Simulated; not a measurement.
TeAs3F, before and after

A trial structure of TeAs3F was built thus: random cell by space group and Wyckoff sites (P6/mmm, No. 191). The dimensions are guesses.

start.cif

```cif
data_structure
_symmetry_space_group_name_H-M 'P6/mmm'
_symmetry_Int_Tables_number 191
_cell_length_a 6.0196
_cell_length_b 6.0196
_cell_length_c 9.2455
_cell_angle_alpha 90.000
_cell_angle_beta 90.000
_cell_angle_gamma 120.000
_cell_volume 290.14
loop_
_atom_site_label
_atom_site_type_symbol
_atom_site_symmetry_multiplicity
_atom_site_Wyckoff_symbol
_atom_site_fract_x
_atom_site_fract_y
_atom_site_fract_z
_atom_site_occupancy
Te1 Te 1 b 0.00000 0.00000 0.50000 1
Te2 Te 1 a 0.00000 0.00000 0.00000 1
As1 As 6 m 0.76737 0.23263 0.50000 1
F1 F 2 e 0.00000 0.00000 0.84905 1
```

All numbers below come from DFT PBE, scalar-relativistic, plane waves, PAW. Cutoff 420 eV, Gaussian smearing, Γ-centred meshes. Cell and atoms relax first on a coarse mesh and then on a finer one. In between, the cell is made exact in the group found at 0.06 Å. In metals the finer mesh still leaves noise of several meV/atom or more. The steps can't lower the symmetry of their start. No spin polarisation.

end.cif

```cif
data_structure
_symmetry_space_group_name_H-M 'P6/mmm'
_symmetry_Int_Tables_number 191
_cell_length_a 7.5752
_cell_length_b 7.5752
_cell_length_c 8.9237
_cell_angle_alpha 90.000
_cell_angle_beta 90.000
_cell_angle_gamma 120.000
_cell_volume 443.47
loop_
_atom_site_label
_atom_site_type_symbol
_atom_site_symmetry_multiplicity
_atom_site_Wyckoff_symbol
_atom_site_fract_x
_atom_site_fract_y
_atom_site_fract_z
_atom_site_occupancy
Te1 Te 1 b 0.00000 0.00000 0.50000 1
Te2 Te 1 a 0.00000 0.00000 0.00000 1
As1 As 6 m 0.78088 0.21912 0.50000 1
F1 F 2 e 0.00000 0.00000 0.75527 1
```

The symmetry stays P6/mmm (No. 191). The volume per atom grows by 52.8 %, from 29.0 to 44.3 Å³. The shortest distance goes from 1.40 Å (Te–F) to 2.18 Å (Te–F). The ratio c/a of the conventional cell changes by a factor of 0.77. The energy falls by about 5.7 eV/atom (the start's value is from the coarse mesh).

```
Volume per atom                           : 44.35 Å³
Density                                   : 2.78 g/cm³
Formation energy                          : +0.22 eV/atom
Gap on the 6×6×4 mesh of the 10-atom cell : 0 eV (a metal)
```

The zero of energy is the elements' standard structures at the same level (F₂ as a molecule); no fitted shifts are applied. A positive value: parting into the elements would lower its energy.

The last run used Gaussian smearing of 0.10 eV. Spin–orbit coupling, which can matter for Te, is left out. The cell is a metal run without spin; a magnetic state may lie lower. The reference forms of As and Te are held partly by dispersion forces, which this level lacks. Symmetry constrained the relaxation, so the result can be a saddle point. In all, the 3 runs took 17 min on 1 thread of Arm Neoverse N1, on a shared host. Another cell of TeAs3F relaxed alike, in P4mm, lies 293 meV/atom lower, so this cell isn't the stable form at this level.
